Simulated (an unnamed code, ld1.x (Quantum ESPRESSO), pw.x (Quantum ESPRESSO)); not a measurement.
**From atom to crystal: TM potential for Ag (Z = 47)**

ld1.x (Quantum ESPRESSO) 7.5 input, shortened:

```
&input
   title='Ag', zed=47., rel=1, dft='PBE', iswitch=3,
   config='[Kr] 4d10 5s1 5p0'
 /
 &inputp
   pseudotype=2, tm=.true., lloc=1,
   nlcc=.true., rcore=1.05
 /
3
5S  1  0   1.00   0.00  1.95  1.95  0.0
4D  3  2  10.00   0.00  1.95  1.95  0.0
5P  2  1   0.00   0.00  3.65  3.65  0.0
 &test
   configts(1)='4d10 5s1 5p0'
 /
```

Atomic tests: cutoffs needed: 55 Ry and 90 Ry (the cutoffs (Ry, on a coarse ladder) from which the occupation-weighted sum of valence levels, in a spherical-Bessel basis at the reference potential, stays within 10 and 1 mRy of its value at 400 Ry); ghost test: no extra level below or beside the all-electron valence levels (s, d, p, f tested) (spherical-Bessel basis up to 400 Ry, 20 bohr box); configuration tests: 2 of 7 tests not solved or not reliable.

Crystal test: diamond Ag in pw.x 7.5, no spin, 8³ k-points, Fermi–Dirac smearing 0.01 Ry, cutoffs 110/440 Ry. The reference is all-electron LAPW (unnamed code) with the same functional, mesh and smearing; V0 and B0 come from Birch–Murnaghan fits to the pressures at five volumes. Errors are pseudo minus all-electron; Δ is the rms difference of the E(V) curves that follow from these fits, minima aligned, over ±6 % about the mean V0. Mesh and smearing are coarse, so the numbers serve the comparison and aren't converged zero-temperature values; the lattice is a test structure that the element need not adopt.

All-electron: a0 = 6.217 Å (V0 = 30.04 Å³/atom), B0 = 30.1 GPa.

Problem. How far does the potential miss the all-electron equation of state?

Solution. mean pressure error (GPa): +1.04; a0 (Å): 6.288; a0 error (%): +1.14; B0 error (%): -7.3; Δ (meV/atom): 6.5. The largest radius (3.65 bohr) exceeds half the bond length (2.54 bohr), so the spheres overlap, which is one possible source of error among others. This is a poor potential for the solid. Atomic configuration tests: 2 of 7 tests not solved or not reliable. The logarithmic derivative shows an extra or strongly shifted pseudo pole above the reference energy (s near 0.72 Ry).

```csv
V (Å³/atom),P all-electron (GPa),P pseudo (GPa)
28.561,1.75,2.96
29.312,0.79,1.92
30.064,-0.02,1.00
30.816,-0.71,0.25
31.567,-1.30,-0.42
```

Problem. At the middle volume, how do free energy and pressure move when the wave cutoff is lowered (ecutrho kept at four times it)?

Solution.

```tsv
cutoff (Ry)	shift of F (meV/atom)	shift of P (GPa)
50	+297.6	-15.36
66	+24.8	-0.13
88	+10.6	+0.06
```

Input at the middle volume:

```
&control
  calculation='scf', prefix='x', pseudo_dir='./', outdir='./tmp', tstress=.true., disk_io='none'
/
&system
  ibrav=0, nat=2, ntyp=1, ecutwfc=110, ecutrho=440, nbnd=20,
  occupations='smearing', smearing='fd', degauss=0.01
/
&electrons
  conv_thr=1e-09, mixing_beta=0.4, electron_maxstep=70
/
ATOMIC_SPECIES
Ag 1.0 Ag.UPF
CELL_PARAMETERS angstrom
  0.00000000 3.10944052 3.10944052
  3.10944052 0.00000000 3.10944052
  3.10944052 3.10944052 0.00000000
ATOMIC_POSITIONS crystal
Ag 0.0000 0.0000 0.0000
Ag 0.2500 0.2500 0.2500
K_POINTS automatic
8 8 8 0 0 0
```

```bash
pw.x < Ag.scf.in > Ag.scf.out
```

Lines of the output:

```
Message from routine setup:
     using ibrav=0 with symmetry is DISCOURAGED, use correct ibrav instead
     lattice parameter (alat)  =       8.3099  a.u.
     unit-cell volume          =     405.7639 (a.u.)^3
     number of electrons       =        22.00
     number of Kohn-Sham states=           20
     kinetic-energy cutoff     =     110.0000  Ry
     charge density cutoff     =     440.0000  Ry
     scf convergence threshold =      1.0E-09
     Exchange-correlation= PBE
     number of k points=    29  Fermi-Dirac smearing, width (Ry)=  0.0100
     iteration #  1     ecut=   110.00 Ry     beta= 0.40
     total energy              =    -180.01232065 Ry
     estimated scf accuracy    <       0.04847607 Ry
     iteration #  2     ecut=   110.00 Ry     beta= 0.40
     total energy              =    -180.02206210 Ry
     estimated scf accuracy    <       0.00045705 Ry
     iteration #  3     ecut=   110.00 Ry     beta= 0.40
     total energy              =    -180.02213117 Ry
     estimated scf accuracy    <       0.00015238 Ry
     iteration #  4     ecut=   110.00 Ry     beta= 0.40
     total energy              =    -180.02213879 Ry
     estimated scf accuracy    <       0.00000115 Ry
     iteration #  5     ecut=   110.00 Ry     beta= 0.40
     total energy              =    -180.02213913 Ry
     estimated scf accuracy    <       0.00000026 Ry
     iteration #  6     ecut=   110.00 Ry     beta= 0.40
     total energy              =    -180.02213917 Ry
     estimated scf accuracy    <       0.00000002 Ry
     iteration #  7     ecut=   110.00 Ry     beta= 0.40
     total energy              =    -180.02213918 Ry
     estimated scf accuracy    <          1.7E-09 Ry
     iteration #  8     ecut=   110.00 Ry     beta= 0.40
     the Fermi energy is     5.3931 ev
!    total energy              =    -180.02213918 Ry
     estimated scf accuracy    <          1.6E-10 Ry
     smearing contrib. (-TS)   =      -0.00292117 Ry
     The total energy is F=E-TS. E is the sum of the following terms:
     one-electron contribution =     -53.37149762 Ry
     hartree contribution      =      46.39048667 Ry
     xc contribution           =     -62.11180075 Ry
     ewald contribution        =    -110.92640631 Ry
     convergence has been achieved in   8 iterations
          total   stress  (Ry/bohr**3)                   (kbar)     P=       10.04
     Message from routine punch:
     Nothing written, as per user request (disk_io='none')
```

The run at the middle volume (29 k-points, 8 iterations) took about 63 s on one core of a shared host (Neoverse-V1, 32 threads, 247 GiB, load 15).
